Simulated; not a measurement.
Method: DFT PBE, scalar-relativistic, plane waves, PAW. Cutoff 420 eV, Γ-centred meshes of about 0.25 Å⁻¹ or finer for metals and 0.3 Å⁻¹ for insulators (2π included), Gaussian smearing. These runs have no spin polarisation.

This relaxed Cd₂CuO₃ cell comes from a structure search over trial cells.

```xyz
6
Lattice="-1.6133 1.9041 6.1302 1.6133 -1.9041 6.1302 1.6133 1.9041 -6.1302" Properties=species:S:1:pos:R:3 pbc="T T T"
Cd    0.0000    0.0000    7.9988
Cd    0.0000    0.0000    4.2616
Cu    0.0000    0.0000    0.0000
O     0.0000    0.0000    1.9593
O     0.0000    0.0000   10.3012
O     0.0000    1.9041    0.0000
```

Wave vectors count in units of this cell's reciprocal vectors.

Question: Is this structure dynamically stable, and if not, what does it turn into?

Answer: No. The phonons at Γ go imaginary, to 137i cm⁻¹ at q = (0.00, 0.00, 0.00). (Phonon run: 12×12×12 k mesh, Gaussian smearing of 0.10 eV.) With atoms moved at random and symmetry off, it falls by 12 meV/atom into Cm (No. 8). Conventional cell: a = 5.084 Å, b = 11.967 Å, c = 3.400 Å, β = 131.0°. Cd has 4 O at 2.28–2.32 Å and 3 O at 2.73–2.90 Å; Cu is surrounded by 4 O at 1.94–1.95 Å; around O on a site of symmetry 1 lie 1 Cu at 1.94 Å and 3 Cd at 2.28–2.32 Å; O on a site of symmetry m is surrounded by 2 Cu at 1.95 Å and 2 Cd at 2.30 Å.

```
Cd Cu O
1.0
     2.54178   -5.98360    0.00000
     2.54178    5.98360    0.00000
    -2.22894    0.00000    2.56802
Cd Cu O
2 1 3
Direct
  0.34193 0.64876 0.96882
  0.64876 0.34193 0.96882
  0.00116 0.00116 0.98350
  0.84307 0.16161 0.09751
  0.16161 0.84307 0.09751
  0.50327 0.50327 0.38322
```

In such compounds of Cu a zero gap at this level may well be an artefact, since no Hubbard U is applied. An odd number of electrons in the primitive cell allows no gap without spin; a larger cell or a magnetic state could open one. Phonons of metals hang on the k mesh and the smearing.

Wall time of the runs, where recorded: PBE cell relaxation (2 runs, 6 atoms), 2.2 to 5.4 min each on 1 to 4 threads; PBE phonon run, 10 min on 3 threads. They ran on Intel Xeon Platinum 8375C (Ice Lake). Launch command of the longest: `dft run input.yaml --threads 3 --pin off --max-ram 7680MiB --backend cpu --events-out ev --progress --plain --runs-dir out`. This isn't a like-for-like benchmark. The hosts were shared, so the times are rough. The program was a development build.
